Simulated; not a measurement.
All numbers below come from DFT PBE, scalar-relativistic, plane waves, PAW. All cells share a 420 eV cutoff and Γ-centred k meshes spaced at most about 0.3 Å⁻¹ (about 0.25 or finer for metals, 2π included). No spin polarisation.

Temperature and zero-point effects are left out.

Compare these two cells of TiMoSe₄, each relaxed at this level.

A. Space group P-6m2 (No. 187), hexagonal, a = 3.402 Å, c = 14.370 Å. Ti is surrounded by 6 Se at 2.56 Å; Mo is surrounded by 6 Se at 2.56 Å; Se on its first site has 3 Ti at 2.56 Å; around Se on its second site lie 3 Mo at 2.56 Å.

B. Space group P3m1 (No. 156), trigonal, a = 3.407 Å, c = 14.530 Å. Around Ti lie 6 Se at 2.54 Å; Mo is surrounded by 6 Se at 2.56 Å; Se on its first site has 3 Ti at 2.54 Å; Se on its second site is surrounded by 3 Ti at 2.54 Å; Se on its third site is surrounded by 3 Mo at 2.56 Å; 1 more site not described.

Task: Which form is favoured at zero pressure, and by what margin per atom?

Result: B is lower, by 54 meV/atom. A has space group P-6m2 (No. 187), 24.0 Å³/atom and no gap on its mesh; B has space group P3m1 (No. 156), 24.4 Å³/atom and no gap. Both come from invented guesses.

No dispersion correction is applied, so the spacing and binding between layers, chains or molecules are poorly described (P-6m2, P3m1), and this can change margins and order among such cells. Cells relaxed within their symmetry can be saddle points.
